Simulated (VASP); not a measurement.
# CuCl in VASP: one cell, several levels of theory

CuCl in the rocksalt structure, under -3.7 % strain along x alone is computed at one geometry. Runs: PBE, r2SCAN. The results are then set beside those of the unnamed code for the same cell. This is a trial cell built on a prototype, not taken from a measured structure, and it needn't be the compound's ground state.

Code: VASP 6.6.1. PAW datasets, plane waves. The calculation is spin-unpolarised, and the structure need not be a phase that has been made.

**1. The system as given**

The cell comes from an earlier relaxation with r2SCAN in another program, then strained, with the atoms relaxed again.

It is tetragonal, I4/mmm (No. 139); a = 3.593 Å, c = 4.893 Å in the conventional setting, 15.79 Å³ an atom. Around Cu lie 6 Cl at 2.45–2.54 Å; around Cl lie 6 Cu at 2.45–2.54 Å.

The structure in full:

```
CELL_PARAMETERS angstrom
0.00000 2.54077 2.54077
2.44626 0.00000 2.54077
2.44626 2.54077 0.00000
ATOMIC_POSITIONS crystal
Cu 0.00000 0.00000 0.00000
Cl 0.50000 0.50000 0.50000
```

**2. PBE at this geometry**

Contents of INCAR:

```
ENCUT = 520.000000
SIGMA = 0.020000
EDIFF = 1.00e-07
GGA = PE
PREC = Accurate
IBRION = -1
ISIF = 2
ISMEAR = -1
NBANDS = 16
NELM = 120
NSW = 0
LASPH = .TRUE.
LCHARG = .FALSE.
LWAVE = .FALSE.
LREAL = .FALSE.
```

Contents of KPOINTS:

```
KPOINTS created by Atomic Simulation Environment
0
Gamma
8 8 8
0 0 0
```

Contents of KPOINTS_OPT:

```
special points
6
Reciprocal
0.0000000000 0.0000000000 0.0000000000 1
0.5000000000 0.0000000000 0.5000000000 1
0.6250000000 0.2500000000 0.6250000000 1
0.3750000000 0.3750000000 0.7500000000 1
0.5000000000 0.5000000000 0.5000000000 1
0.5000000000 0.2500000000 0.7500000000 1
```

Contents of POSCAR:

```
Cu Cl
 1.0000000000000000
     0.0000000000000000    2.5407719279999998    2.5407719279999998
     2.4462552123000001    0.0000000000000000    2.5407719279999998
     2.4462552123000001    2.5407719279999998    0.0000000000000000
 Cu  Cl
   1   1
Cartesian
  0.0000000000000000  0.0000000000000000  0.0000000000000000
  2.4462552123000001  2.5407719279999998  2.5407719279999998
```

The run uses the recommended PBE PAW datasets (18 valence electrons a neutral cell).

The run is started by

```
$ mpirun -np 1 vasp_std
```

Printed to the terminal (iteration lines stand in OSZICAR):

```text
POSCAR found type information on POSCAR CuCl
 POSCAR found :  2 types and       2 ions
 LDA part: xc-table for (Slater+PW92), standard interpolation
 POSCAR, INCAR and KPOINTS ok, starting setup
 FFT: planning ... GRIDC
 FFT: planning ... GRID_SOFT
 FFT: planning ... GRID
 WAVECAR not read
 entering main loop
 Start KPOINTS_OPT (optional k-point list driver)
k-point batch [1-6\6]
```

OSZICAR:

```text
N       E                     dE             d eps       ncg     rms          rms(c)
DAV:   1     0.110530870249E+03    0.11053E+03   -0.86255E+03  1936   0.148E+03
DAV:   2     0.185302788835E+01   -0.10868E+03   -0.98890E+02  2088   0.273E+02
DAV:   3    -0.598853801140E+01   -0.78416E+01   -0.77397E+01  2608   0.747E+01
DAV:   4    -0.613420342195E+01   -0.14567E+00   -0.14562E+00  2112   0.977E+00
DAV:   5    -0.613914478211E+01   -0.49414E-02   -0.49411E-02  2936   0.199E+00    0.833E+00
DAV:   6    -0.600672672667E+01    0.13242E+00   -0.10924E+00  2424   0.261E+01    0.406E+00
DAV:   7    -0.595806375280E+01    0.48663E-01   -0.42529E-01  1984   0.157E+01    0.268E+00
DAV:   8    -0.595258340315E+01    0.54803E-02   -0.14007E-02  3168   0.273E+00    0.752E-01
DAV:   9    -0.595244596564E+01    0.13744E-03   -0.30152E-03  2960   0.958E-01    0.155E-01
DAV:  10    -0.595240907249E+01    0.36893E-04   -0.20750E-04  3016   0.247E-01    0.676E-02
DAV:  11    -0.595242769050E+01   -0.18618E-04   -0.62943E-05  3048   0.161E-01    0.349E-02
DAV:  12    -0.595242699263E+01    0.69787E-06   -0.56986E-06  2808   0.332E-02    0.206E-02
DAV:  13    -0.595242703511E+01   -0.42479E-07   -0.19798E-06  2944   0.231E-02    0.338E-03
DAV:  14    -0.595242691748E+01    0.11763E-06   -0.15271E-07  1448   0.578E-03    0.142E-03
DAV:  15    -0.595242689229E+01    0.25188E-07   -0.33266E-08  1120   0.290E-03
   1 F= -.59524269E+01 E0= -.59524268E+01  d E =-.100561E-06
       N       E                     dE             ncg
DAV:   1     0.246288312794E+04   -0.29283E+04      200
DAV:   2     0.180416701298E+04   -0.65872E+03      240
DAV:   3     0.176438617662E+04   -0.39781E+02      232
DAV:   4     0.176361964726E+04   -0.76653E+00      240
DAV:   5     0.176359178777E+04   -0.27859E-01      272
DAV:   6     0.176359122537E+04   -0.56240E-03      256
DAV:   7     0.176359122363E+04   -0.17402E-05      272
DAV:   8     0.176359122361E+04   -0.15232E-07      208
```

The lines after F= are the extra pass for the points of KPOINTS_OPT, at fixed density; their E is not a total energy.

Parts of OUTCAR:

```text
k-points           NKPTS =     59   k-points in BZ     NKDIM =     59   number of bands    NBANDS=     16

   NELECT =      18.0000    total number of electrons

   dimension x,y,z NGX =    28 NGY =   28 NGZ =   28
   dimension x,y,z NGXF=    56 NGYF=   56 NGZF=   56

  energy-cutoff  :      520.00
  volume of cell :       31.58
      direct lattice vectors                 reciprocal lattice vectors
     0.000000000  2.540771928  2.540771928    -0.204394046  0.196790587  0.196790587
     2.446255212  0.000000000  2.540771928     0.204394046 -0.196790587  0.196790587
     2.446255212  2.540771928  0.000000000     0.204394046  0.196790587 -0.196790587

 k-points in reciprocal lattice and weights: KPOINTS created by Atomic Simulation Env
   0.00000000  0.00000000  0.00000000       0.002
   0.12500000  0.00000000  0.00000000       0.016
   0.25000000  0.00000000  0.00000000       0.016
   0.37500000  0.00000000  0.00000000       0.016
   0.50000000  0.00000000  0.00000000       0.008
   0.12500000  0.12500000  0.00000000       0.008
   0.25000000  0.12500000  0.00000000       0.031
   0.37500000  0.12500000  0.00000000       0.031
[... 51 more k-points ...]

 E-fermi :   6.5863

 k-point     1 :       0.0000    0.0000    0.0000
  band No.  band energies     occupation
      1     -11.3696      2.00000
      2       2.4176      2.00000
      3       2.5877      2.00000
      4       2.5877      2.00000
      5       4.4046      2.00000
      6       4.4046      2.00000
      7       4.4614      2.00000
      8       4.4835      2.00000
      9       4.5129      2.00000
     10       6.7825      0.00011
     11      15.6671      0.00000
     12      15.6671      0.00000
     13      15.8681      0.00000
     14      18.5237      0.00000
     15      18.8318      0.00000
     16      18.8318      0.00000

 k-point     2 :       0.1250    0.0000    0.0000
  band No.  band energies     occupation
      1     -11.2528      2.00000
      2       1.5991      2.00000
      3       2.1983      2.00000
      4       2.2835      2.00000
      5       4.4795      2.00000
      6       4.5081      2.00000
      7       4.5790      2.00000
      8       4.8220      2.00000
      9       4.8289      2.00000
     10       7.6488      0.00000
     11      14.5410      0.00000
     12      15.3658      0.00000
     13      15.7046      0.00000
     14      17.0061      0.00000
     15      17.2958      0.00000
     16      18.8832      0.00000

 k-point     3 :       0.2500    0.0000    0.0000
  band No.  band energies     occupation
      1     -10.9485      2.00000
      2       0.0819      2.00000
      3       1.7024      2.00000
      4       1.7734      2.00000
      5       4.6423      2.00000
      6       4.6647      2.00000
      7       4.7268      2.00000
      8       5.4497      2.00000
      9       5.5127      2.00000
     10       9.0229      0.00000
     11      13.1844      0.00000
     12      13.9039      0.00000
     13      14.4623      0.00000
     14      17.5441      0.00000
     15      17.5999      0.00000
     16      18.5268      0.00000

 k-point     4 :       0.3750    0.0000    0.0000
  band No.  band energies     occupation
      1     -10.6045      2.00000
      2      -1.1169      2.00000
      3       1.3398      2.00000
      4       1.3980      2.00000
      5       4.8120      2.00000
      6       4.8144      2.00000
      7       4.9117      2.00000
      8       5.9686      2.00000
      9       6.1125      2.00000
     10       9.4465      0.00000
     11      12.6803      0.00000
     12      12.9195      0.00000
     13      13.3009      0.00000
     14      18.6822      0.00000
     15      19.0192      0.00000
     16      19.0862      0.00000

 k-point     5 :       0.5000    0.0000    0.0000
  band No.  band energies     occupation
      1     -10.4470      2.00000
      2      -1.5742      2.00000
      3       1.2107      2.00000
      4       1.2643      2.00000
      5       4.8726      2.00000
      6       4.8889      2.00000
      7       5.0108      2.00000
      8       6.1745      2.00000
      9       6.3608      1.99997
     10       9.3173      0.00000
     11      12.2211      0.00000
     12      12.6606      0.00000
     13      13.3128      0.00000
     14      19.5081      0.00000
     15      19.8218      0.00000
     16      20.1898      0.00000

 k-point     6 :       0.1250    0.1250    0.0000
  band No.  band energies     occupation
      1     -11.2218      2.00000
      2       1.4706      2.00000
      3       2.1314      2.00000
      4       2.3320      2.00000
      5       4.3362      2.00000
      6       4.4979      2.00000
      7       4.6305      2.00000
      8       4.7166      2.00000
      9       4.9223      2.00000
     10       7.9416      0.00000
     11      14.6714      0.00000
     12      14.7647      0.00000
     13      15.6013      0.00000
     14      15.6878      0.00000
     15      19.1696      0.00000
     16      19.9792      0.00000

 k-point     7 :       0.2500    0.1250    0.0000
  band No.  band energies     occupation
      1     -10.9889      2.00000
      2       0.4474      2.00000
      3       1.7101      2.00000
      4       1.9119      2.00000
      5       4.3971      2.00000
      6       4.6517      2.00000
      7       4.7993      2.00000
      8       4.9786      2.00000
      9       5.3776      2.00000
     10       9.1152      0.00000
     11      12.8995      0.00000
     12      13.8098      0.00000
     13      15.2474      0.00000
     14      16.3287      0.00000
     15      18.7940      0.00000
     16      20.1223      0.00000

 k-point     8 :       0.3750    0.1250    0.0000
  band No.  band energies     occupation
      1     -10.6599      2.00000
      2      -0.6714      2.00000
      3       1.2462      2.00000
      4       1.4778      2.00000
      5       4.5857      2.00000
      6       4.8287      2.00000
      7       4.9247      2.00000
      8       5.4770      2.00000
      9       5.8580      2.00000
     10       9.9272      0.00000
     11      11.5829      0.00000
     12      13.5361      0.00000
     13      14.2533      0.00000
     14      17.5200      0.00000
     15      19.5893      0.00000
     16      20.0605      0.00000

 k-point     9 :       0.5000    0.1250    0.0000
  band No.  band energies     occupation
      1     -10.4291      2.00000
      2      -1.3370      2.00000
      3       1.0046      2.00000
      4       1.2417      2.00000
      5       4.7918      2.00000
      6       4.8914      2.00000
      7       4.9920      2.00000
      8       5.8794      2.00000
      9       6.0341      2.00000
     10      10.0386      0.00000
     11      11.1901      0.00000
     12      13.1584      0.00000
     13      14.0662      0.00000
     14      18.8181      0.00000
     15      20.0682      0.00000
     16      21.0017      0.00000

 k-point    10 :      -0.3750    0.1250    0.0000
  band No.  band energies     occupation
      1     -10.4705      2.00000
      2      -1.2419      2.00000
      3       1.0512      2.00000
      4       1.2459      2.00000
      5       4.8229      2.00000
      6       4.8518      2.00000
      7       4.9734      2.00000
      8       5.6110      2.00000
      9       6.2809      2.00000
     10      10.1184      0.00000
     11      11.6001      0.00000
     12      12.9442      0.00000
     13      13.7406      0.00000
     14      18.6171      0.00000
     15      19.6107      0.00000
     16      21.0581      0.00000

 k-point    11 :      -0.2500    0.1250    0.0000
  band No.  band energies     occupation
      1     -10.7504      2.00000
      2      -0.4465      2.00000
      3       1.3977      2.00000
      4       1.4753      2.00000
      5       4.6881      2.00000
      6       4.7289      2.00000
      7       4.8918      2.00000
      8       5.1760      2.00000
      9       6.0758      2.00000
     10       9.9303      0.00000
     11      12.4934      0.00000
     12      13.3311      0.00000
     13      13.6536      0.00000
     14      17.1157      0.00000
     15      19.4432      0.00000
     16      19.9300      0.00000

 k-point    12 :      -0.1250    0.1250    0.0000
  band No.  band energies     occupation
      1     -11.0692      2.00000
      2       0.6709      2.00000
      3       1.8555      2.00000
      4       1.9540      2.00000
      5       4.5628      2.00000
      6       4.6135      2.00000
      7       4.7380      2.00000
      8       4.7838      2.00000
      9       5.4765      2.00000
     10       8.7411      0.00000
     11      13.7971      0.00000
     12      14.0454      0.00000
     13      15.0984      0.00000
     14      16.2079      0.00000
     15      18.3148      0.00000
     16      19.7663      0.00000

[... the tables of k-points 13 to 59 left out ...]

  Total        1.1536186      0.9386018      0.9386018     -0.0000000      0.0000000      0.0000000
  in kB       58.5207283     47.6133606     47.6133606     -0.0000000      0.0000000      0.0000000
  external PRESSURE =      51.2491499 kB  Pullay stress =       0.0000000 kB

 POSITION                                       TOTAL-FORCE (eV/Angst)
 -----------------------------------------------------------------------------------
      0.00000      0.00000      0.00000         0.000000     -0.000000     -0.000000
      2.44626      2.54077      2.54077         0.000000      0.000000      0.000000
 -----------------------------------------------------------------------------------
    total drift:                                0.000000      0.000000      0.000000

  FREE ENERGIE OF THE ION-ELECTRON SYSTEM (eV)
  ---------------------------------------------------
  free  energy   TOTEN  =        -5.9524268923 eV

  energy  without entropy=       -5.9524267917  energy(sigma->0) =       -5.95242684
```

Hardware: 1 MPI rank of Intel Xeon Platinum 8488C, shared host.

The levels at the points of KPOINTS_OPT are read from vasprun.xml.

Levels at the named points, in eV from the top of band v (v: the last filled band by count, c: the next):

| point | v−1 | v | c | c+1 |
| --- | --- | --- | --- | --- |
| Γ | -1.88 | -1.85 | 0.42 | 9.31 |
| X | -1.35 | -1.22 | 0.68 | 6.17 |
| U | -1.25 | -1.02 | 2.31 | 6.33 |
| K | -1.25 | -1.02 | 2.31 | 6.33 |
| L | -0.19 | 0.00 | 2.96 | 5.86 |
| W | -1.36 | -1.23 | 3.62 | 7.20 |

PBE gives an indirect gap of 0.42 eV, from L to Γ; the least direct gap is 1.77 eV. The pressure is 5.12 GPa; the forces vanish within 0.01 eV/Å.

[end of part 1 of 2]

Wall times with 2 atoms in the input: PBE single point, 34 s; r2SCAN single point, 2 min. They ran on one MPI rank of Intel Xeon Platinum 8488C. This isn't a like-for-like benchmark. The machines were shared, so the times are rough.
